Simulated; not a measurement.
The computed numbers are results of PBE, scalar-relativistic (no spin polarisation) in a plane-wave PAW code at 420 eV, Γ-centred 8×8×4 mesh, 0.05 eV Gaussian smearing. The datasets are the program's generated set soft_2.

A crystal of composition LaX, relaxed at this level of theory, gives this pattern between 10° and 80°.

Cu Kα1 powder pattern (kinematic, no thermal factors).
2θ (°) (relative intensity): 18.09 (97), 22.60 (15), 27.04 (50), 31.61 (100), 32.73 (46), 36.66 (17), 39.21 (4), 42.07 (93), 45.20 (3), 46.14 (18), 49.17 (15), 51.21 (4), 55.75 (7), 56.20 (2), 56.30 (20), 57.01 (19), 59.11 (9), 63.54 (28), 65.52 (25), 65.93 (2), 66.02 (12), 68.59 (6), 69.08 (5), 70.75 (2), 72.71 (19), 75.66 (9), 77.49 (8), 77.96 (2)

**Question.** Which lattice and cell does the pattern come from?

**Answer.** Hexagonal, space group P6_3/mmc (No. 194), a = 5.656 Å, b = 5.656 Å, c = 6.590 Å, α = 90.00°, β = 90.00°, γ = 120.00°. The line positions fix the lattice at most, not the space group, and lines under 1 % of the strongest aren't listed; this is the group of the computed cell.

A compound LaX has these computed properties.

```json
{
 "Band gap": "zero (semimetal)",
 "Density of states at the Fermi level": "about 0.001 states/(eV·atom) (so small a value isn't resolved on this mesh)",
 "Bader charges": "La 1.47; X -1.47 e",
 "f electrons (orthogonalised atomic orbitals)": "La 0.17",
 "Formation energy from the elements (0 K, uncorrected)": "-0.82 eV/atom",
 "Bulk modulus (Birch–Murnaghan)": "35 GPa",
 "Pressure derivative B0′": "4.4"
}
```

Sites: La on 2c, X on 2d.

**Question.** Which element is X?
A. At
B. Bi
C. Pb
D. Tl

**Answer.** B. X is Bi, so the compound is LaBi.

This is a trial structure: such lanthanide and actinide compounds mostly take the rock-salt structure.

Spin–orbit coupling, which matters for such heavy elements, is left out. At this volume the filled and empty bands only touch, so this is a zero-gap semimetal rather than a metal, and a semilocal functional can cause such a touching.

Wall times with 4 atoms in the input, where recorded: PBE fixed-volume relaxation (7 runs), 11 to 19 s each; PBE single point, 42 s. They ran on 2 threads of Arm Neoverse V2. Launch command: `dft run input.yaml --threads 2 --pin off --max-ram 2662MiB --backend cpu --events-out ev --progress --plain --runs-dir out`. This isn't a like-for-like benchmark. The hosts were shared, so the times are rough. The program was a development build.
